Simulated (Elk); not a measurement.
## Bi (fcc type) with the speed of light scaled

```yaml
crystal:
  lattice:
    - [0.00000, 2.51984, 2.51984]
    - [2.51984, 0.00000, 2.51984]
    - [2.51984, 2.51984, 0.00000]
  atoms:
    - { symbol: Bi, position: [0.00000, 0.00000, 0.00000] }
```

This is a prototype cell at a chosen volume, and whether it is the ground state is a separate question.

Level of theory: DFT with PBE, scalar-relativistic, in Elk 11.2.3 (with local patches); a Γ-centred 15×15×15 k mesh, Fermi–Dirac smearing of 0.082 eV, R·Kmax = 7.5, lmax = 8, sphere radii Bi 2.60 bohr, no spin polarisation. all-electron APW+lo with Dirac cores.

Spin–orbit coupling is left out of the bands (the Dirac cores keep it), which matters for the heavy atoms. Elk's basis wasn't converged run by run.

The speed of light is multiplied by the factor in the first column at a fixed cell: 100 is the non-relativistic limit, and factors under 1 make relativity stronger than in nature. Core levels are depths below the Fermi level (valence top where gapped). The bcc partner has the same volume and radius and a 14×14×14 mesh; energies are extrapolated to zero smearing.

| c/c0 | Bi 5s (eV) | Bi 5p splitting (eV) | E(fcc) − E(bcc) (meV/atom) | sphere electrons − Z, Bi |
| --- | --- | --- | --- | --- |
| 0.85 | 171.9 | 39.40 | ? | -2.292 |
| 1 | 153.3 | 24.64 | 45.8 | -2.401 |
| 5 | 122.3 | 0.74 | 101.5 | -2.690 |
| 100 | 121.3 | 0.00 | 103.8 | -2.702 |

Question: Fill in "E(fcc) − E(bcc) (meV/atom)" for the row "0.85".

Answer: 27.8.

Question: One more run gave Bi 5s (eV) = 124.1, Bi 5p splitting (eV) = 2.09, E(fcc) − E(bcc) (meV/atom) = 97.6, sphere electrons − Z, Bi = -2.669. By which factor was the speed of light scaled?

Answer: 3. The s level of the table deepens steadily as c falls, which places it among the rows.

Question: How does the Bi 5p splitting scale with c?

Answer: From c/c0 = 0.85 to 5 it falls from 39.40 to 0.74 eV, a power of c^-2.24. First-order theory gives c^−2; the excess comes from higher orders in (Z/c)², which pull the p1/2 state in.

Time and hardware: 10 timed runs behind this needed 21 to 41 s of wall time each (median 26 s), on one thread of Arm Neoverse V1. Launch command: `OMP_NUM_THREADS=1 elk`. The hosts were shared with other jobs, which can slow a run.
